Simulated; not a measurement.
Structure: Ge built on the lonsdaleite prototype, at its r2SCAN minimum. Ge is surrounded by 4 Ge at 2.45–2.47 Å.

Space group P6_3/mmc (No. 194). a = 3.998 Å, b = 3.998 Å, c = 6.593 Å, α = 90.00°, β = 90.00°, γ = 120.00°
```json
{"atom": "Ge", "site": "4f", "symmetry": "3m.", "x": "0.3333", "y": "0.6667", "z": "0.5629"}
```

4 runs of the program on this cell differ in the functional (and in the settings that go with it). Levels are in eV from each run's valence top; v1 is the last filled band, c1 the first empty one.

Run A, mean stress +0.4 GPa (compression positive):

| point | v4 | v3 | v2 | v1 | c1 | c2 |
| --- | --- | --- | --- | --- | --- | --- |
| Γ | -1.75 | -0.28 | 0.00 | 0.00 | 0.38 | 0.70 |
| M | -5.12 | -3.48 | -3.14 | -1.71 | 0.91 | 2.23 |
| K | -5.56 | -3.89 | -3.89 | -3.61 | 1.84 | 5.42 |
| A | -1.06 | -1.06 | -1.06 | -1.06 | 1.21 | 1.21 |
| L | -2.86 | -2.86 | -2.76 | -2.76 | 0.95 | 0.95 |
| H | -4.79 | -4.79 | -2.32 | -2.32 | 1.75 | 1.75 |

Run B, mean stress 0.0 GPa (compression positive):

| point | v4 | v3 | v2 | v1 | c1 | c2 |
| --- | --- | --- | --- | --- | --- | --- |
| Γ | -1.69 | -0.29 | 0.00 | 0.00 | 0.08 | 0.29 |
| M | -4.87 | -3.34 | -3.02 | -1.64 | 0.63 | 1.85 |
| K | -5.29 | -3.72 | -3.72 | -3.44 | 1.56 | 4.86 |
| A | -1.03 | -1.03 | -1.03 | -1.03 | 0.86 | 0.86 |
| L | -2.77 | -2.77 | -2.65 | -2.65 | 0.64 | 0.64 |
| H | -4.56 | -4.56 | -2.25 | -2.25 | 1.42 | 1.42 |

Run C, mean stress -1.9 GPa (compression positive):

| point | v4 | v3 | v2 | v1 | c1 | c2 |
| --- | --- | --- | --- | --- | --- | --- |
| Γ | -1.58 | -0.31 | -0.31 | -0.25 | 0.02 | 0.02 |
| M | -4.69 | -3.16 | -2.92 | -1.54 | 0.35 | 1.45 |
| K | -5.10 | -3.57 | -3.57 | -3.30 | 1.31 | 4.39 |
| A | -0.96 | -0.96 | -0.96 | -0.96 | 0.46 | 0.46 |
| L | -2.65 | -2.65 | -2.51 | -2.51 | 0.33 | 0.33 |
| H | -4.39 | -4.39 | -2.11 | -2.11 | 1.08 | 1.08 |

Run D, mean stress +0.2 GPa (compression positive):

| point | v4 | v3 | v2 | v1 | c1 | c2 |
| --- | --- | --- | --- | --- | --- | --- |
| Γ | -1.77 | -0.27 | 0.00 | 0.00 | 0.98 | 1.26 |
| M | -5.23 | -3.54 | -3.21 | -1.74 | 1.54 | 2.86 |
| K | -5.68 | -3.98 | -3.98 | -3.70 | 2.47 | 6.12 |
| A | -1.08 | -1.08 | -1.08 | -1.08 | 1.82 | 1.82 |
| L | -2.90 | -2.90 | -2.81 | -2.81 | 1.56 | 1.56 |
| H | -4.90 | -4.90 | -2.36 | -2.36 | 2.38 | 2.38 |

Task: Match the runs to LDA, r2SCAN, HSE06, PBE0.

Result: A is HSE06, B is r2SCAN, C is LDA, D is PBE0. In order of the gap: LDA none (overlap 0.13), r2SCAN 0.08, HSE06 0.38, PBE0 0.98 eV.

Calculated for a static, non-magnetic cell.

Spin-orbit coupling is left out.

The program warns that its thresholds are loose for a hybrid's stress.

Where bands overlap, v1 and c1 are numbered by the electron count and aren't everywhere filled or empty.

Where bands overlap the cell is a metal at that level, and these k meshes limit energies, forces and stress. Overlaps of a few tenths of an eV in semilocal functionals can be an artefact that a hybrid or GW lifts.

The meshes of the hybrids are coarse, so their gaps aren't converged to the digits shown.

Wall-clock times with 4 atoms in the input: LDA single point, 2.9 s; PBE band structure, 3.6 s; r2SCAN single point, 5.5 s; r2SCAN relaxation, 10 s; PBE relaxation, 15 s; HSE06 single point, 2 min; PBE0 single point, 2.1 min. They ran on 4 threads of Intel Xeon Platinum 8259CL (Skylake/Cascade Lake). Launch command: `dft run input.yaml --threads 4 --pin off --max-ram 7372MiB --backend cpu --events-out ev --progress --plain --runs-dir out`. The times give a sense of scale, and aren't a controlled comparison. The hosts were shared with other jobs. The program was a development build.
